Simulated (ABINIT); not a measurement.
Crystal: TiO.

```
Ti O
1.0
     3.00939    0.00000    0.00000
     0.00000    3.00939    0.00000
     0.00000    0.00000    3.68042
Ti O
1 1
Cartesian
  0.0000 0.0000 0.0000
  0.0000 0.0000 1.8402
```

The cell was built by a generator and needn't be a form met in nature.

Base run:

| Property | Result |
| --- | --- |
| Program | ABINIT 10.8.3 (patched build) |
| Functional | r2SCAN |
| Potentials or basis | JTH PAW PBE v2.0 |
| Cutoff | 762 eV |
| k mesh | 9 × 9 × 7 |
| Occupations | fermi-dirac, width 0.05 eV |
| Spin | no spin polarisation |

Its results: band gap on the k mesh none (metal or under the smearing width); pressure 0.4 GPa.

Problem. The run is repeated on the same cell with these changes: functional from r2SCAN to PW91. What comes out?

Solution. Band gap on the k mesh none (metal or under the smearing width); pressure -0.5 GPa.

Caveats: the PAW data sets were made with another functional, which shifts forces and pressure a little; semilocal functionals often make such compounds metallic where correlation or magnetic order opens a gap, which also shifts bond lengths; the atomic spheres overlap.

Wall time of the runs with 2 atoms in the input: PW91 single point, 71 s; r2SCAN single point, 3.4 min. They ran on one thread of Intel Xeon Platinum 8488C (Sapphire Rapids). Launch command: `abinit run.abi > log 2>&1`. The times give a sense of scale, and aren't a controlled comparison. The hosts were shared, so the times are rough.
